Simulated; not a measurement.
# LaSi2 (110): surface energy and levels, part 3 of 3

The task, for LaSi2: compute energy, relaxation and work function or band edges of the (110) face.

DFT PBE, scalar-relativistic, plane waves, PAW. The steps go on from the part before.

## Step 5: All atoms of the slab relaxed

Input file input.yaml:

```yaml
crystal:
  lattice:
    - [6.1252768489, 0.0, 0.0]
    - [-3.0626384244, 6.9553543047, 0.0]
    - [0.0, 0.0, 25.7192344855]
  atoms:
    - { symbol: La, position: [0.5, 0.5, 0.2916105456] }
    - { symbol: Si, position: [0.0848037501, 0.6696075001, 0.2916105456] }
    - { symbol: Si, position: [0.9151962499, 0.3303924999, 0.2916105456] }
    - { symbol: La, position: [0.5, 0.0, 0.3511503897] }
    - { symbol: Si, position: [0.0848037501, 0.1696075001, 0.3511503897] }
    - { symbol: Si, position: [0.9151962499, 0.8303924999, 0.3511503897] }
    - { symbol: La, position: [0.0, 0.5, 0.4106902338] }
    - { symbol: Si, position: [0.5848037501, 0.6696075001, 0.4106902338] }
    - { symbol: Si, position: [0.4151962499, 0.3303924999, 0.4106902338] }
    - { symbol: La, position: [0.0, 0.0, 0.4702300779] }
    - { symbol: Si, position: [0.5848037501, 0.1696075001, 0.4702300779] }
    - { symbol: Si, position: [0.4151962499, 0.8303924999, 0.4702300779] }
    - { symbol: La, position: [0.5, 0.5, 0.5297699221] }
    - { symbol: Si, position: [0.0848037501, 0.6696075001, 0.5297699221] }
    - { symbol: Si, position: [0.9151962499, 0.3303924999, 0.5297699221] }
    - { symbol: La, position: [0.5, 0.0, 0.5893097662] }
    - { symbol: Si, position: [0.0848037501, 0.1696075001, 0.5893097662] }
    - { symbol: Si, position: [0.9151962499, 0.8303924999, 0.5893097662] }
    - { symbol: La, position: [0.0, 0.5, 0.6488496103] }
    - { symbol: Si, position: [0.5848037501, 0.6696075001, 0.6488496103] }
    - { symbol: Si, position: [0.4151962499, 0.3303924999, 0.6488496103] }
    - { symbol: La, position: [0.0, 0.0, 0.7083894544] }
    - { symbol: Si, position: [0.5848037501, 0.1696075001, 0.7083894544] }
    - { symbol: Si, position: [0.4151962499, 0.8303924999, 0.7083894544] }
basis:
  ecutwfc: 420
kpoints:
  mp_grid: { grid: [6, 5, 1] }
hamiltonian:
  xc: pbe
scf:
  occupations: { method: gaussian, width: 0.1 }
output:
  forces: true
  eigenvalues: true
  write_density: true
  write_potential: true
  elf: true
  volumetric_format: npy
relax:
  adjacent_minimum: "off"
  f_tol: 0.02
  max_steps: 60
efield:
  axis: 3
  dipole_correction: true
  ramp_width: 0.04
```

The run is started by

```bash
> dft run input.yaml --threads 4 --pin off --max-ram 10240MiB --backend cpu --events-out ev --progress --plain --runs-dir out
```

What it wrote:

```text
Warning: RAYON_NUM_THREADS=4 ignored (pool sized by the plan → 4); use --threads N
Engine: dft, aarch64-unknown-linux-gnu
Pseudopotentials: kind: paw
Pseudopotential: La, paw, valence charge 11, recommended cutoff 420 eV (normal), La.paw
Pseudopotential: Si, paw, valence charge 4, recommended cutoff 420 eV (normal), Si.paw
Functional definition: PBE
  parameter kappa = 0.804
  parameter beta = 0.06672455060314922
  exchange = pbe_x(kappa = kappa, mu = beta*pi^2/3)
  correlation = pbe_c(beta = beta)
Crystal: 24 atoms, lattice volume = 1095.729 Å³
Basis set: ecut = 420 eV, 21425 PW (Γ), exchange–correlation on 90×108×360 points (8 copies of the dense FFT grid, shifted against one another)
Bands: 100, of which v1, the nominal top of the filled ones, is band 76 counted from 1 (75 counted from 0)
Symmetry: 2 space group operations
k-points: 16 of 30
Non-local potential: La, projectors of the file, l = 0: 3, l = 1: 2, l = 2: 2, l = 3: 3
Non-local potential: Si, projectors of the file, l = 0: 2, l = 1: 2, l = 2: 2
PAW form: soft (Blöchl's): semilocal exchange-correlation on the pseudo side does not see the compensation charge
PAW one-centre angular grid: La, 590 points (default); XC on 64 Gauss nodes
PAW one-centre angular grid: Si, 110 points (default); XC on 64 Gauss nodes
Initial density: superposition of atomic densities (neutral atoms: chi_scale 0, normalization atom), corrected by the library's trained network
Initial wavefunctions: pseudopotential atomic-orbital guess
Functional: x = pbe(κ = 0.804, μ = 0.2195149727645171), c = pbe(β = 0.06672455060314922)
SCF iter   1: F=—  HF=-60185.203716 eV  |F-HF|=—  |Δ(HF+E_count)|=         —  Δρ=2.34e-3  dr2=4.64e-1  ethr=1.77e-3  p=0.000 e·Å  D=4.60e-14 V/Å  ΔV_dip=-0.00 eV  dr2_dipole=4.54e-10  V_vac-E_F(+/−)=3.33/3.33 eV  ⟨swp⟩=8.4  Hψ=9379  notcnv=0
efield: sawtooth ramp at fractional position 0.9800 (placed from the atoms, in the widest stretch of the axis that holds none; the zero of the levels goes with the place), width 0.0400; the density the first Hamiltonian is built on has a dipole p = 0.000 e·Å; the dipole correction subtracts the counter field D = 4.60e-14 V/Å, which shifts the + side's vacuum level by -0.00 eV against the − side's; the planar-averaged density in the ramp window peaks in size at 4.6e-5 e/Å³
preconditioner: auto → LDOS  [metal: Δε(μ)=0.033 eV  Ē_g=9.658 eV  σ=0.100 eV  W_gap=0.19  n_scr=148 (ndim 8)  ℏωp=13.1 eV  f_vac=0.443  D(μ)=13.38/eV (n_scr^D=58)  β→1.0]
SCF iter   2: F=—  HF=-60185.187484 eV  |F-HF|=—  |Δ(HF+E_count)|=   1.62e-2  Δρ=8.74e-4  dr2=2.40e-2  ethr=3.06e-4  p=-0.000 e·Å  D=-2.14e-5 V/Å  ΔV_dip=0.00 eV  dr2_dipole=2.02e-7  V_vac-E_F(+/−)=3.39/3.39 eV  ⟨swp⟩=3.7  Hψ=2828  notcnv=0  defer=242
SCF iter   3: F=—  HF=-60185.185543 eV  |F-HF|=—  |Δ(HF+E_count)|=   1.94e-3  Δρ=2.67e-4  dr2=3.52e-3  ethr=1.58e-5  p=0.000 e·Å  D=8.10e-6 V/Å  ΔV_dip=-0.00 eV  dr2_dipole=6.81e-8  V_vac-E_F(+/−)=3.37/3.37 eV  ⟨swp⟩=2.1  Hψ=2514  notcnv=0  defer=242
SCF iter   4: F=—  HF=-60185.185242 eV  |F-HF|=—  |Δ(HF+E_count)|=   3.01e-4  Δρ=6.86e-5  dr2=1.79e-4  ethr=2.31e-6  p=-0.000 e·Å  D=-6.94e-6 V/Å  ΔV_dip=0.00 eV  dr2_dipole=8.77e-9  V_vac-E_F(+/−)=3.38/3.38 eV  ⟨swp⟩=2.7  Hψ=2876  notcnv=0  defer=144
SCF iter   5: F=—  HF=-60185.185254 eV  |F-HF|=—  |Δ(HF+E_count)|=   1.20e-5  Δρ=1.99e-5  dr2=1.42e-5  ethr=1.18e-7  p=0.000 e·Å  D=2.35e-6 V/Å  ΔV_dip=-0.00 eV  dr2_dipole=1.77e-10  V_vac-E_F(+/−)=3.38/3.38 eV  ⟨swp⟩=2.3  Hψ=2547  notcnv=0  defer=144
SCF iter   6: F=-60185.185255 eV  HF=-60185.185255 eV  |F-HF|=1.87e-7  |Δ(HF+E_count)|=   1.26e-6  Δρ=5.92e-6  dr2=8.80e-7  ethr=6.58e-9  p=-0.000 e·Å  D=-1.29e-6 V/Å  ΔV_dip=0.00 eV  dr2_dipole=2.23e-11  V_vac-E_F(+/−)=3.38/3.38 eV  ⟨swp⟩=33.4  Hψ=20662  notcnv=0
SCF 1 converged in 6 iterations: F = -60185.185255 eV  dr2 = 8.80e-7
relax step   1: F+E_penalty+E_count = -60185.18525478 eV  Δ(F+E_penalty+E_count) = +0.000e0 eV  max|allowed force component| = 8.546e-1 eV/Å  Δτ_max = 0.0000 Å  (6 SCF iters, dr2 threshold 1.00e-5 eV, accepted)
[... 12 lines left out ...]
relax step   2: F+E_penalty+E_count = -60185.43796183 eV  Δ(F+E_penalty+E_count) = -2.527e-1 eV  max|allowed force component| = 3.340e-1 eV/Å  Δτ_max = 0.1982 Å  (6 SCF iters, dr2 threshold 4.56e-5 eV, accepted)
[... 10 lines left out ...]
relax step   3: F+E_penalty+E_count = -60185.50338983 eV  Δ(F+E_penalty+E_count) = -6.543e-2 eV  max|allowed force component| = 6.415e-2 eV/Å  Δτ_max = 0.0588 Å  (6 SCF iters, dr2 threshold 6.97e-6 eV, accepted)
[... 10 lines left out ...]
relax step   4: F+E_penalty+E_count = -60185.51168416 eV  Δ(F+E_penalty+E_count) = -8.294e-3 eV  max|allowed force component| = 5.103e-2 eV/Å  Δτ_max = 0.0445 Å  (7 SCF iters, accepted)
[... 9 lines left out ...]
relax step   5: F+E_penalty+E_count = -60185.51373936 eV  Δ(F+E_penalty+E_count) = -2.055e-3 eV  max|allowed force component| = 1.052e-2 eV/Å  Δτ_max = 0.0131 Å  (6 SCF iters, accepted)
WARN: The output density's exchange-correlation potential varies sharply where the density is thin. Do not read a vacuum level from v_tot or v_xc, or from such a field of the output density. On a cell that repeats whose density bears no net charge and no dipole along the vacuum's axis use v_es (v_loc + v_h of the components); under efield.dipole_correction with no amplitude use v_es + v_field, which holds any external_charges[].barrier, or the levels of the report's work_function block, which leave it out; under a non-zero efield.amplitude the vacuum is tilted and has no level; on a cell that repeats and bears such a dipole with no correction it is tilted too, and efield.dipole_correction with no amplitude gives each side of its ramp a level where efield: is served; in a cell that repeats whose density bears a net charge (total_charge, or a fill off its count) it is curved and has none; of a slab under crystal.periodic whose density bears no net charge use v_es, which has a level on each side, short of where the two are joined; of another it falls or rises all the way out and has none; of a slab beside external_charges read slab_vacuum_level instead, which it has where they leave it neutral. The grid or the basis barely resolves most such structure, and the values can differ between equally converged runs; as a rule a tighter scf.convergence.dr2_threshold does not remove it. Where the density itself ripples (under the LDA too) a higher basis.ecutwfc lessens it. The files hold the spikes' plane waves up to the density's cutoff. Files: v_tot_of_output_density and the like, and their columns of v_z.tsv (output.write_potential); v_xc_of_output_density and the like, and their columns of v_comp_z.tsv (output.write_potential_components). Measured: with its Gaussian average of σ = 0.25 Å subtracted twice, the exchange-correlation potential is over 0.1 eV at 336 of the grid points where the equally averaged density (valence and model cores) is under 1e-3 e/Å³, and 0.314 eV at the most among them, at an averaged density of 3.5e-8 e/Å³. The input density's (outcome.potential() and, of a run that writes arrays, v_tot and v_xc) is over 0.1 eV, so measured, at 11 points of its own thin density, 0.112 eV at the most. See output.write_potential in the manual, Limitations
SCF converged after 6 iterations
Free energy (F): -60185.513739 eV
Harris-Foulkes:  -60185.513739 eV  (|F-HF|=3.78e-9)
Internal energy: -60185.452035 eV  (E = F + TS)
E sigma→0 (E₀):  -60185.482887 eV
Entropy (-TS):   -0.061704 eV (-2.571 meV/atom)
Fermi energy:    3.318784 eV
Dipole field:    D = -0.000002 V/Å  (p = -0.000014 e·Å, saw-weighted, corrected)
Work function:   Φ+ = 3.5371 eV   Φ− = 3.5370 eV
Levels:          The Fermi level and band energies are counted from a zero that moves with the ramp; work functions are not
--- Per-component energies (eV) ---
  E_band       = -1178.670964
  E_kinetic    = 2177.420063
  E_local      = -61310.417530  (includes V_loc(G=0)·N_el)
  E_nonlocal   = 1175.707664
  E_hartree    = 29627.887521
  E_xc         = -1999.510659
  E_vxc        = -1930.877350  (∫ρ·V_xc dr)
  E_paw        = -51533.833990  (= ΣΔE_a)
  E_vpaw       = -546.276254  (= ΣTr[D̂ρ^β])
  E_aug_tail   = 0.000100  (compensation charges beyond the density's cutoff)
  E_efield     = 0.000000  (sawtooth field / dipole correction)
  E_vefield    = 0.000000  (∫n·V_field dr)
  E_ewald      = 21677.294796
  E_smearing   = -0.061704  (= −TS)
  E_closure    = -0.000000  (closes the sum)
  Σ components = -60185.513739   (vs F -60185.513739, Δ=0.00e0)
--- Forces (eV/Å), atoms counted from 1 ---
  atom   1  La     0.00000000     0.00000000     0.00063161
  atom   2  Si     0.00067035    -0.00034221     0.00048869
  atom   3  Si    -0.00067035     0.00034221     0.00048869
  atom   4  La     0.00000000     0.00000000     0.00343666
  atom   5  Si    -0.00086593     0.01051342     0.00124690
  atom   6  Si     0.00086593    -0.01051342     0.00124690
  atom   7  La     0.00000000     0.00000000    -0.00442763
  atom   8  Si     0.00225620    -0.00148109    -0.00131697
  atom   9  Si    -0.00225620     0.00148109    -0.00131697
  atom  10  La     0.00000000     0.00000000    -0.00561164
  atom  11  Si     0.00071827    -0.00097924     0.00222941
  atom  12  Si    -0.00071827     0.00097924     0.00222941
  atom  13  La     0.00000000     0.00000000     0.00560873
  atom  14  Si     0.00071498    -0.00097805    -0.00223010
  atom  15  Si    -0.00071498     0.00097805    -0.00223010
  atom  16  La     0.00000000     0.00000000     0.00443244
  atom  17  Si     0.00225595    -0.00148211     0.00131946
  atom  18  Si    -0.00225595     0.00148211     0.00131946
  atom  19  La     0.00000000     0.00000000    -0.00343954
  atom  20  Si    -0.00086569     0.01052193    -0.00124518
  atom  21  Si     0.00086569    -0.01052193    -0.00124518
  atom  22  La     0.00000000     0.00000000    -0.00062982
  atom  23  Si     0.00066989    -0.00034035    -0.00048739
  atom  24  Si    -0.00066989     0.00034035    -0.00048739
  max |Σ_I F_I| component: 1.04e-5 eV/Å
--- Band table (eV; the first three rows and the last of 16) ---
  k-point 0: bands = ["-29.6059", "-29.6059", "-29.3036", "-29.3033", "-29.2139", "-29.1840", "-29.1144", "-29.1110", "-13.5271", "-13.5264", "-13.4956", "-13.4843", "-13.3795", "-13.3783", "-13.3219", "-13.2521", "-13.2318", "-13.2045", "-13.1731", "-13.1165", "-13.0895", "-13.0740", "-13.0638", "-13.0480", "-13.0111", "-12.9315", "-12.9252", "-12.9234", "-12.9213", "-12.8583", "-12.7629", "-12.7432", "-7.5828", "-7.0557", "-6.5351", "-6.1548", "-5.6657", "-5.1451", "-5.0093", "-4.9694", "-4.6260", "-4.5709", "-4.5456", "-3.8737", "-2.9504", "-1.9923", "-1.0873", "-0.9765", "-0.9530", "-0.5024", "-0.3818", "-0.1581", "-0.0101", "0.1741", "0.2432", "0.4674", "0.6230", "0.6269", "0.7924", "0.8682", "1.2512", "1.2911", "1.4883", "1.5872", "1.6076", "1.6436", "1.8527", "1.9235", "1.9686", "2.1403", "2.5891", "2.6495", "2.9614", "3.2647", "3.2693", "3.3292", "3.3570", "3.3589", "3.4385", "3.7252", "3.8219", "3.9599", "4.0031", "4.0259", "4.3958", "4.5318", "4.5628", "4.6471", "4.6816", "4.7145", "4.7355", "4.8602", "4.9129", "4.9564", "4.9611", "5.0067", "5.0242", "5.0248", "5.0319", "5.0344"]
[... 3 lines left out ...]
--- Relaxed structure (5 steps of the walk, 5 accepted, 0 SCFs on fresh bases) ---
  F+E_penalty+E_count = -60185.51373936 eV   max|allowed force component| = 1.052e-2 eV/Å
  atoms:
    - { symbol: La, position: [0.5, 0.5, 0.2973434232554535] }
    - { symbol: Si, position: [0.099421348317805, 0.6656127127040123, 0.2931381888823048] }
    - { symbol: Si, position: [0.9005786516821953, 0.3343872872959878, 0.2931381888823048] }
    - { symbol: La, position: [0.5, 0.0, 0.35304420811365916] }
    - { symbol: Si, position: [0.08624711464362717, 0.17027538588298521, 0.34631881876840626] }
    - { symbol: Si, position: [0.9137528853563729, 0.8297246141170147, 0.34631881876840626] }
    - { symbol: La, position: [-2.7755575615628914e-17, 0.5, 0.4120888169055054] }
    - { symbol: Si, position: [0.5919793942317237, 0.6694765812323624, 0.4097880039898038] }
    - { symbol: Si, position: [0.40802060576827615, 0.3305234187676375, 0.4097880039898038] }
    - { symbol: La, position: [0.0, 0.0, 0.47101660517406013] }
    - { symbol: Si, position: [0.5849307483857764, 0.17061947638828195, 0.46921053221115344] }
    - { symbol: Si, position: [0.41506925161422364, 0.829380523611718, 0.46921053221115344] }
    - { symbol: La, position: [0.5, 0.5, 0.5289834157747454] }
    - { symbol: Si, position: [0.08493085940196204, 0.6706194682679905, 0.5307894660612648] }
    - { symbol: Si, position: [0.9150691405980381, 0.3293805317320095, 0.5307894660612648] }
    - { symbol: La, position: [0.5, 0.0, 0.5879111405060404] }
    - { symbol: Si, position: [0.09197935075722533, 0.169476596818052, 0.5902119606598729] }
    - { symbol: Si, position: [0.9080206492427747, 0.830523403181948, 0.5902119606598729] }
    - { symbol: La, position: [-2.7755575615628914e-17, 0.5, 0.6469558269373016] }
    - { symbol: Si, position: [0.586247103094123, 0.6702752746169778, 0.6536811845904206] }
    - { symbol: Si, position: [0.413752896905877, 0.3297247253830223, 0.6536811845904206] }
    - { symbol: La, position: [0.0, 0.0, 0.7026565712850161] }
    - { symbol: Si, position: [0.599421323612298, 0.16561272836144258, 0.7068618408608829] }
    - { symbol: Si, position: [0.40057867638770195, 0.8343872716385573, 0.7068618408608829] }
```

It took 9.1 min on 4 threads of Arm Neoverse V1, shared host; peak memory 3.2 GiB.

Step by step:

| step | energy from step 1 (eV/cell) | largest force component (eV/Å) |
| --- | --- | --- |
| 1 | 0.0000 | 0.8546 |
| 2 | -0.2527 | 0.3340 |
| 3 | -0.3181 | 0.0641 |
| 4 | -0.3264 | 0.0510 |
| 5 | -0.3285 | 0.0105 |

Step 1 is the start.

From the log: work function 3.54 eV.

Plane-averaged electrostatic potential energy of an electron across the slab, counted from the Fermi level:

z (Å), V (eV) and a bar:
```
     1.71       3.54 ##############################
     2.29       3.54 ##############################
     2.57       3.54 ##############################
     3.14       3.54 ##############################
     3.43       3.54 ##############################
     4.00       3.53 ##############################
     4.57       3.52 ##############################
     4.86       3.50 ##############################
     5.43       3.38 ##############################
     5.72       3.22 #############################
     6.29       2.27 ###########################
     6.86      -1.59 #################
     7.14      -5.15 ########
     7.72      -7.89 #
     8.00      -7.34 ###
     8.57      -7.98 #
     8.86      -8.47 
     9.43      -6.28 #####
    10.00      -6.12 ######
    10.29      -7.77 ##
    10.86      -7.56 ##
    11.15      -6.10 ######
    11.72      -7.43 ###
    12.29      -7.93 #
    12.57      -6.56 #####
    13.15      -6.56 #####
    13.43      -7.93 #
    14.00      -7.43 ###
    14.57      -6.10 ######
    14.86      -7.56 ##
    15.43      -7.77 ##
    15.72      -6.12 ######
    16.29      -6.28 #####
    16.86      -8.47 
    17.15      -7.98 #
    17.72      -7.34 ###
    18.00      -7.89 #
    18.58      -5.15 ########
    18.86      -1.59 #################
    19.43       2.27 ###########################
    20.00       3.22 #############################
    20.29       3.38 ##############################
    20.86       3.50 ##############################
    21.15       3.52 ##############################
    21.72       3.53 ##############################
    22.29       3.54 ##############################
    22.58       3.54 ##############################
    23.15       3.54 ##############################
    23.43       3.54 ##############################
    24.00       3.54 ##############################
```

Density in a lattice plane of the grid's cell (edges 6.13 and 7.60 Å, at 0.293 of the third edge), which holds La and Si.

Ten even steps from ' ' (0.03 e/Å³) to '@' (1.64 e/Å³):
```
                                        
                                        
                                        
..............                          
..::....::::..                      ....
::..    ::::..                      ....
..    ..::....    ..::----::..      ..::
::....::....  ..::++%%@@%%++::..    ..::
::::::....  ..::##@@@@@@@@##::..  ....::
--::....    ::++@@@@%%@@@@++::    ....::
::::....  ..::##@@@@@@@@##::..  ....::::
::::..    ..::++%%@@%%++::..  ....::....
..::..      ..::----::..    ....::..    
::....                      ..::::    ..
......                      ..::::....::
..                          ............
                                        
                                        
                                        
                                        
```
Columns run along the first of these edges and rows up along the second, over one cell in 20 and 20 even steps from the bottom left corner. Atoms in the plane (fractional): La at (0.50, 0.50), Si at (0.10, 0.67), Si at (0.90, 0.33).

ELF in the same plane.

Ten even steps from '0' (0.03) to '9' (0.92):
```
22111100000000013333
32233331100001256654
55567775310012577765
77788998631112467766
87668999731011245667
74457998411222113578
43547973136776312577
43367632589888512576
88776216874378512578
98863148710178413688
88752158734786126778
46752158889852367633
47752136776313797453
78753112221148997544
87665421101379998667
76677642111368998877
55677752100135777655
34566521000011333322
23333100000000011112
22111000001000001112
```
Columns run along the first of these edges and rows up along the second, over one cell in 20 and 20 even steps from the bottom left corner. Atoms in the plane (fractional): La at (0.50, 0.50), Si at (0.10, 0.67), Si at (0.90, 0.33).

Both are smooth fields of the valence electrons: close to the nuclei they are not physical.

Maxima of ELF outside the ion cores: 0.94 beside Si, off the lines to its neighbours, 1.1 Å from Si; 0.86 on the Si–Si line, 1.2 Å from Si.

## Step 6: Surface energy and levels of (110)

γ = (E_slab − N E_bulk) / (2A); here N = 24 and A = 42.60 Å².

|  | as cut | relaxed |
| --- | --- | --- |
| surface energy, mean of both faces | 0.85 J/m² | 0.78 J/m² |
| work function | 3.38 eV | 3.54 eV |
| dipole along +c (e·Å/cell) | 0.000 | 0.000 |

Spacings of the planes, from the bottom up:

```
plane  atoms  spacing to the next, as cut (Å)  relaxed (Å)  change (%)  rumpling (Å)
    1  LaSi2                            1.531        1.389        -9.3         0.108
    2  LaSi2                            1.531        1.594        +4.1         0.173
    3  LaSi2                            1.531        1.524        -0.5         0.059
    4  LaSi2                            1.531        1.553        +1.4         0.046
    5  LaSi2                            1.531        1.524        -0.5         0.046
    6  LaSi2                            1.531        1.594        +4.1         0.059
    7  LaSi2                            1.531        1.389        -9.3         0.173
    8  LaSi2                                                                   0.108
```

## Step 7: What came out

What follows sums up all 3 parts.

| quantity | value |
| --- | --- |
| surface energy, (110), cut with LaSi2 on top | 0.78 J/m² |
| work function, (110), cut with LaSi2 on top | 3.54 eV |

What this shows: The outermost spacing of (110) contracts by 9.3 %, and relaxation gains 0.062 J/m² a face. The top plane rumples by 0.11 Å. Spin-orbit coupling is left out for La.
